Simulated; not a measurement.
Computed with DFT PBE, scalar-relativistic, plane waves, PAW. Settings: cutoff 420 eV, Γ-centred meshes spaced at most about 0.3 Å⁻¹, and about 0.25 Å⁻¹ or finer for metals (2π included), Gaussian smearing. No spin polarisation.

Each guess is relaxed in cell and atoms at zero pressure, on a coarse mesh first where it starts far from rest and then on a converged one. The steps can't lower the symmetry of the start, but it can rise. Energies are static (0 K, no zero-point motion).

Two unrelaxed guesses for Si2Ge3:

A.

```yaml
crystal:
  lattice:
    - [-1.46122, 1.46122, 10.33238]
    - [1.46122, -1.46122, 10.33238]
    - [1.46122, 1.46122, -10.33238]
  atoms:
    - { symbol: Si, position: [0.70000, 0.70000, 0.00000] }
    - { symbol: Si, position: [0.30000, 0.30000, 0.00000] }
    - { symbol: Ge, position: [0.10000, 0.10000, 0.00000] }
    - { symbol: Ge, position: [0.50000, 0.50000, 0.00000] }
    - { symbol: Ge, position: [0.90000, 0.90000, 0.00000] }
```

B.

```yaml
crystal:
  lattice:
    - [3.28845, 0.00000, 0.00000]
    - [-1.64423, 2.84788, 0.00000]
    - [0.00000, 0.00000, 18.84547]
  atoms:
    - { symbol: Si, position: [0.33333, 0.66667, 0.65000] }
    - { symbol: Si, position: [0.33333, 0.66667, 0.85000] }
    - { symbol: Si, position: [0.66667, 0.33333, 0.15000] }
    - { symbol: Si, position: [0.66667, 0.33333, 0.35000] }
    - { symbol: Ge, position: [0.33333, 0.66667, 0.05000] }
    - { symbol: Ge, position: [0.33333, 0.66667, 0.25000] }
    - { symbol: Ge, position: [0.33333, 0.66667, 0.45000] }
    - { symbol: Ge, position: [0.66667, 0.33333, 0.55000] }
    - { symbol: Ge, position: [0.66667, 0.33333, 0.75000] }
    - { symbol: Ge, position: [0.66667, 0.33333, 0.95000] }
```

Task: Do they relax into the same structure? If not, which is lower?

Result: No. B ends lower, by 40 meV/atom. A: I4/mmm at 17.6 Å³/atom → I4/mmm at 17.7 Å³/atom; B: P6_3/mmc at 17.6 Å³/atom → P6_3/mmc at 19.3 Å³/atom. Counting Ge atoms around Si (those within 1.25 times the shortest such distance or 1.15 times the sum of covalent radii, 1.27 where that leaves under three; the shortest distance is added where it exceeds 1.18 times the sum of covalent radii), the end of A has Si 5 from 2.9 Å and the end of B has Si 6. End of A. Conventional cell: a = 3.179 Å, c = 17.498 Å. Si is surrounded by 4 Si at 2.58 Å, 4 Ge at 2.87 Å, 1 Ge at 3.04 Å, 4 Si at 3.18 Å and 1 Ge at 3.74 Å; Ge on a site of symmetry 4mm is surrounded by 4 Si at 2.87 Å, 4 Ge at 2.98 Å, 1 Si at 3.04 Å and 4 Ge at 3.18 Å; Ge on a site of symmetry 4/mmm has 8 Ge at 2.98 Å, 4 Ge at 3.18 Å and 2 Si at 3.74 Å. End of B. Conventional cell: a = 3.702 Å, c = 16.235 Å. Si is surrounded by 6 Ge at 2.55–2.71 Å; Ge on a site of symmetry 3m has 3 Si at 2.55 Å and 4 Ge at 2.92–3.06 Å; around Ge on a site of symmetry -6m2 lie 6 Si at 2.71 Å and 2 Ge at 3.06 Å.

Ends held by symmetry can be saddle points. Neither end is the lowest form computed: that has Si and Ge ordered on diamond sites, space group Imma (No. 74) and lies 0.37 eV/atom below the better end. Even the lowest of the cells shown lies +0.38 eV/atom against the elements. Some types were kept out of the candidates beforehand, so the set may lack a known form.
